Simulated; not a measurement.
Computed with an electronic-structure code, DFT PBE, scalar-relativistic, plane waves, PAW, and for the lanthanide a 4f-in-core norm-conserving potential. Settings: cutoff 690 eV, Γ-centred meshes spaced at most about 0.3 Å⁻¹, and about 0.25 Å⁻¹ or finer for metals (2π included), Gaussian smearing. No spin polarisation.

Each guess is relaxed in cell and atoms at zero pressure, on a coarse mesh first where it starts far from rest and then on a converged one. The steps can't lower the symmetry of the start, but it can rise. Energies are static (0 K, no zero-point motion).

Two unrelaxed guesses for Tb₅C:

Guess 1.

```
CELL_PARAMETERS angstrom
6.05514 0.00000 0.00000
-3.02757 5.24390 0.00000
0.00000 0.00000 5.44478
ATOMIC_POSITIONS crystal
Tb 0.00000 0.33453 0.00000
Tb 0.66547 0.66547 0.00000
Tb 0.33453 0.00000 0.00000
Tb 0.66667 0.33333 0.50000
Tb 0.33333 0.66667 0.50000
C 0.00000 0.00000 0.50000
```

Guess 2.

```
CELL_PARAMETERS angstrom
6.03128 0.00000 0.00000
-3.01564 5.22324 0.00000
0.00000 0.00000 4.71862
ATOMIC_POSITIONS crystal
Tb 0.50000 0.00000 0.50000
Tb 0.50000 0.50000 0.50000
Tb 0.00000 0.50000 0.50000
Tb 0.33333 0.66667 0.00000
Tb 0.66667 0.33333 0.00000
C 0.00000 0.00000 0.00000
```

Question: Which guess leads to the lower structure, and by how much?

Answer: Guess 1 ends lower, by 1.16 eV/atom. Guess 1: P-62m at 28.8 Å³/atom → P-62m at 29.5 Å³/atom; Guess 2: P6/mmm at 24.8 Å³/atom → P6/mmm at 32.2 Å³/atom. Counting Tb atoms around C (those within 1.25 times the shortest such distance or 1.15 times the sum of covalent radii, 1.27 where that leaves under three; a plus sign parts nearer from farther groups; the shortest distance is added where it exceeds 1.18 times the sum of covalent radii), the end of guess 1 has C 6 and the end of guess 2 has C 6+12 from 3.5 Å. End of guess 1. Conventional cell: a = 7.626 Å, c = 3.512 Å. Tb on a site of symmetry m2m is surrounded by 2 C at 2.53 Å, 2 Tb at 3.15 Å and 6 Tb at 3.45–3.51 Å; Tb on a site of symmetry -6 has 8 Tb at 3.45–3.51 Å; around C lie 6 Tb at 2.53 Å. End of guess 2. Conventional cell: a = 6.125 Å, c = 5.948 Å. Tb on a site of symmetry mmm has 4 Tb at 3.06 Å and 4 Tb at 3.46 Å; around Tb on a site of symmetry -6m2 lie 9 Tb at 3.46–3.54 Å and 3 C at 3.54 Å; around C lie 6 Tb at 3.54 Å and 12 Tb at 4.27 Å.

Ends held by symmetry can be saddle points. Even the lowest of the cells shown lies +0.42 eV/atom against the elements. Some candidate types were left out of the draw beforehand, so a known form may be missing.

The lanthanide is trivalent by construction, without f bands, f moments or other valences. The reference runs of the other elements, and any phases without the lanthanide, used 420 eV, which shifts energies against them by under 10 meV/atom. The lanthanide's reference is the lowest of its hcp, dhcp and fcc cells.
